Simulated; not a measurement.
**MgH2: a single-point run**

Wanted: a converged single-point run for MgH2, and a check of what comes out. The structure is shown as the input types it. The cell is built on a prototype (fluorite) and needn't be the phase found in nature.

Program: an electronic-structure code. Level of theory: density functional or hybrid calculation with the settings of its input, plane waves (as first typed). These are calculated values, not measurements.

2 further runs of the same task are left out: 1 for a known fault of the program, 1 that didn't finish.

## (1) The starting structure

It takes space group Fm-3m (No. 225, cubic). Conventional cell: a = 4.730 Å, b = 4.730 Å, c = 4.730 Å, α = 90.00°, β = 90.00°, γ = 90.00°. Around Mg (site symmetry m-3m) lie 8 H at 2.05 Å. Around H (site symmetry -43m) lie 4 Mg at 2.05 Å.

Structure file:

```xyz
3
Lattice="0.0000 2.3650 2.3650 2.3650 0.0000 2.3650 2.3650 2.3650 0.0000" Properties=species:S:1:pos:R:3 pbc="T T T"
Mg    0.0000    0.0000    0.0000
H     1.1825    1.1825    1.1825
H     3.5474    3.5474    3.5474
```

## (2) Input and run

input.yaml

```yaml
crystal:
  lattice:
    - [0.0, 2.364961328, 2.364961328]
    - [2.364961328, 0.0, 2.364961328]
    - [2.364961328, 2.364961328, 0.0]
  atoms:
    - { symbol: Mg, position: [0.0, 0.0, 0.0] }
    - { symbol: H, position: [0.25, 0.25, 0.25] }
    - { symbol: H, position: [0.75, 0.75, 0.75] }
kpoints:
  mp_grid: { grid: [6, 6, 6] }
hamiltonian:
  xc: r2scan
scf:
  occupations: { method: methfessel_paxton, width: 1.5 }
  n_extra_bands: 4
output:
  forces: true
  stress: true
  eigenvalues: true
```

Started as:

```bash
> dft run input.yaml --threads 4 --pin off --max-ram 3686MiB --backend cpu --events-out ev --progress --plain --runs-dir out
```

What happens when this is run?

The program finished normally. That alone doesn't make the input a sound one.

The suspect setting: scf.occupations.method is methfessel_paxton; scf.occupations.width is 1.5. A smearing this wide moves electrons out of filled levels into empty ones.

Run again and compare: set scf.occupations.method to fermi_dirac and scf.occupations.width to 0.02.

Of two timed runs behind this (inputs of 3 atoms), the shorter took 0.43 s of wall time and the longer 0.44 s, on 4 threads (processor not recorded). Among them: r2SCAN single point, 0.43 s. The program was a development build.
